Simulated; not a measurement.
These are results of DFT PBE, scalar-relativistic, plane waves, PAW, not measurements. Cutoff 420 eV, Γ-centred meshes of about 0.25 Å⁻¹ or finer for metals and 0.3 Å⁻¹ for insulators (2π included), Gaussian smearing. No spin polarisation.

All energies are static (0 K, no zero-point motion).

Two forms of WBr₄Cl₂ were relaxed alike.

A.

```
W Br Cl
1.0
    -3.62007    3.62007    6.35606
     3.62007   -3.62007    6.35606
     3.62007    3.62007   -6.35606
W Br Cl
1 4 2
Direct
  0.00000 0.00000 0.00000
  0.28951 0.28951 0.36096
  0.71049 0.07145 0.00000
  0.92855 0.92855 0.63904
  0.07145 0.71049 0.00000
  0.75000 0.25000 0.50000
  0.25000 0.75000 0.50000
```

B.

```
W Br Cl
1.0
     5.35777   -6.18828    0.00000
     5.35777    6.18828    0.00000
     0.00000    0.00000    3.57645
W Br Cl
1 4 2
Direct
  0.00000 0.00000 0.00000
  0.17347 0.17347 0.50000
  0.19723 0.80277 0.00000
  0.82653 0.82653 0.50000
  0.80277 0.19723 0.00000
  0.00000 0.50000 0.00000
  0.50000 0.00000 0.00000
```

Question: Which form is favoured at zero pressure, and by what margin per atom?

Answer: A is lower, by 67 meV/atom. A has space group I-42m (No. 121), 47.6 Å³/atom and a gap of 0.45 eV on its mesh; B has space group Cmmm (No. 65), 33.9 Å³/atom and no gap. Counting Br or Cl atoms around W (for each partner element, those within 1.25 times its shortest distance or 1.15 times the sum of covalent radii, where it is the nearest in units of that sum or under 1.3), A has W 4 and B has W 6. In A, W is surrounded by 4 Br at 2.31 Å; Br is surrounded by 1 W at 2.31 Å and 2 Cl at 3.20 Å; Cl has 4 Br at 3.20 Å (long contacts). In B, around W lie 6 Br at 2.44–2.58 Å; around Br on a site of symmetry 2mm lie 2 W at 2.58 Å; around Cl lie 2 Br at 2.76 Å; 1 more site not described. Both come from trial cells of a structure search, whose lowest cell (P1, 38.0 Å³/atom) lies 0.39 eV/atom below the lower of the two.

Weakly bound directions are ill-defined at this level, which has no dispersion term (I-42m), and this can change margins and order among such cells. Spin–orbit coupling, which can matter for W, is left out. Kohn–Sham gaps at this level usually fall short of measured ones. A magnetic state wasn't ruled out in cells without spin, among them Cmmm. Cells relaxed within their symmetry can be saddle points. Some structure types and database cells were kept out of the candidates from the start, so a known form may be missing.

Cost: 3 of the runs behind this (PBE cell relaxation; inputs of 7 atoms) took 58 s to 2.8 min of wall time each, on 1 to 4 threads of Arm Neoverse V1. Launch command of the longest: `dft run input.yaml --threads 1 --pin off --max-ram 2560MiB --backend cpu --events-out ev --progress --plain --runs-dir out`. The hosts were shared, so the times are rough. The program was a development build.
